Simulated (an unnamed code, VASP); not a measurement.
# TePt in VASP and in the unnamed code

INCAR

```
PREC = Accurate ; ENCUT = 520
EDIFF = 1E-7 ; ISMEAR = 0
SIGMA = 0.05 ; LREAL = F
LASPH = T ; NELM = 60
ALGO = Fast ; ISIF = 2
LWAVE = F ; LCHARG = F
ISPIN = 2 ; MAGMOM = -0.07 0
LORBIT = 11 ; LMAXMIX = 4
LDAU = T ; LDAUTYPE = 2
LDAUL = 2 -1 ; LDAUU = 7 0
LDAUJ = 0 0 ; LDAUPRINT = 1
GGA = PS ; NBANDS = 19
```

The input KPOINTS:

```
regular mesh
0
Gamma
  5 5 5
```

File POSCAR:

```
TePt
1.0
    0.0000000000      3.2450425500      3.2450425500
    3.2450425500      0.0000000000      3.2450425500
    3.2450425500      3.2450425500      0.0000000000
Pt Te
1 1
Direct
    0.0000000000      0.0000000000      0.0000000000
    0.2500000000      0.2500000000      0.2500000000
```

The input input.yaml:

```yaml
crystal:
  lattice:
    - [0.0, 3.24504255, 3.24504255]
    - [3.24504255, 0.0, 3.24504255]
    - [3.24504255, 3.24504255, 0.0]
  atoms:
    - { symbol: Pt, position: [0.0, 0.0, 0.0], spin: -0.07 }
    - { symbol: Te, position: [0.25, 0.25, 0.25] }
hamiltonian:
  xc: pbesol
  pseudopotentials: { kind: paw }
  hubbard: { sites: [{ species: Pt, l: d, u_eff: 7.0 }] }
magnetization:
  spin_polarized: true
kpoints:
  mp_grid: { grid: [5, 5, 5] }
scf:
  occupations: { method: gaussian, width: 0.05 }
output:
  forces: true
  stress: true
  eigenvalues: true
  write_density: true
  write_potential: true
  elf: true
  volumetric_format: npy
```

Measurements of this composition are mostly on another form, of space group No. 166.

Alike in both runs: task single point; functional PBEsol; k mesh 5 × 5 × 5; occupations gaussian, width 0.05 eV; collinear spin, random start; Hubbard terms Pt d U = 7 eV.

```csv
,VASP,unnamed code
version,VASP 6.6.1,unnamed code
potentials or method,"VASP PAW PBE potentials, release 64 (Pt, Te)",unnamed-code PAW
plane-wave cutoff (eV),520,420
valence electrons in the cell,16,34
```

VASP gave:

| Quantity | Value |
| --- | --- |
| gap on the k mesh at the Fermi level (eV) | none |
| pressure (GPa) | -14.3 |
| net moment per atom (μB) | 0.02 |

Task: Which values does the unnamed code return?

Result: gap on the k mesh at the Fermi level (eV): none; pressure (GPa): -12.2; net moment per atom (μB): 0.00.

The programs project onto different local orbitals, so the same U acts differently. A gap of «none» marks a metal or a gap that the smearing closes. The two sets of potentials don't hold the same shells in valence.

Caveats: the U is typed as a test and isn't derived for this compound; the PAW data sets were made with another functional, which shifts forces and pressure a little (VASP); the magnetic or orbital state may not be the lowest (unnamed code); the PAW data sets come from PBE, with cores solved anew for the run's functional, which leaves a small shift of forces and pressure (unnamed code); the starting moments weren't kept (unnamed code). The state reached can hang on the start; a lower one may exist. Spin-orbit coupling is left out, which matters for the levels of Pt, Te.

Cost of the runs:

- unnamed code: 6.4 s of wall time on 2 threads of an Arm Neoverse V1, started by `dft run input.yaml --threads 2 --pin off --max-ram 5632MiB --backend cpu --events-out ev --progress --plain --runs-dir out`.

Each time is that of a single run on a host shared with other jobs, which can slow it. A time includes anything else that the run computed. The unnamed code was a development build. These times show the scale of the cost.
